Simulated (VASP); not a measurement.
# From an unnamed-code input to VASP: BeS (strained wurtzite)

Unnamed-code input

```yaml
crystal:
  lattice:
    - [3.4341094151, 0.0257558206, 0.0]
    - [-1.6947495126, 2.9611480825, 0.0]
    - [0.0, 0.0, 5.6603620374]
  atoms:
    - { symbol: Be, position: [0.3335517104, 0.6666722939, 0.0005195833] }
    - { symbol: Be, position: [0.6664482896, 0.3333277061, 0.5005195833] }
    - { symbol: S, position: [0.3309409321, 0.6667248548, 0.3744804167] }
    - { symbol: S, position: [0.6690590679, 0.3332751452, 0.8744804167] }
kpoints:
  mp_grid: { grid: [12, 12, 4] }
  band_path:
    path:
      - [0.0, 0.0, 0.0]
      - [0.5, 0.0, 0.0]
      - [0.3333333333, 0.3333333333, 0.0]
      - [0.0, 0.0, 0.5]
      - [0.5, 0.0, 0.5]
      - [0.3333333333, 0.3333333333, 0.5]
    npoints: 1
hamiltonian:
  xc: pbe
scf:
  occupations: { method: fermi_dirac, width: 0.02 }
  n_extra_bands: 5
output:
  forces: true
  stress: true
  eigenvalues: true
```

**Question.** Translate this input to VASP.

**Answer.** 

INCAR

```
IBRION = -1
EDIFF = 1E-7
ISIF = 2
LCHARG = .TRUE.
LWAVE = .FALSE.
NSW = 0
PREC = Accurate
ISMEAR = -1
LELF = .TRUE.
GGA = PE
NBANDS = 16
NELM = 120
SIGMA = 0.02
LASPH = .TRUE.
ENCUT = 520
LREAL = .FALSE.
```

KPOINTS

```
KPOINTS created by Atomic Simulation Environment
0
Gamma
12 12 4
0 0 0
```

KPOINTS_OPT

```
special points
6
Reciprocal
0.0000000000 0.0000000000 0.0000000000 1
0.5000000000 0.0000000000 0.0000000000 1
0.3333333333 0.3333333333 0.0000000000 1
0.0000000000 0.0000000000 0.5000000000 1
0.5000000000 0.0000000000 0.5000000000 1
0.3333333333 0.3333333333 0.5000000000 1
```

POSCAR

```
Be S
 1.0000000000000000
     3.4341094151000000    0.0257558206000000    0.0000000000000000
    -1.6947495126000001    2.9611480824999998    0.0000000000000000
     0.0000000000000000    0.0000000000000000    5.6603620373999997
 Be  S
   2   2
Cartesian
  0.0156105238390420  1.9827062828787676  0.0029410298462330
  1.7237493786609575  1.0041976202212319  2.8331220485462327
  0.0065557480344878  1.9827946804972012  2.1196947341787666
  1.7328041544655122  1.0041092226027986  4.9498757528787660
```

VASP ran with the recommended PBE PAW datasets (16 valence electrons in the cell). Other inputs would serve too.

```csv
,unnamed code,VASP
gap between bands v and c,3.64 eV,3.65 eV
least direct gap,5.01 eV,5.03 eV
pressure,0.4 GPa,0.4 GPa
```

Each program uses its own PAW datasets. VASP's cell holds 16 valence electrons and the unnamed code's 16. The unnamed code's stress includes a Pulay correction; VASP's doesn't.
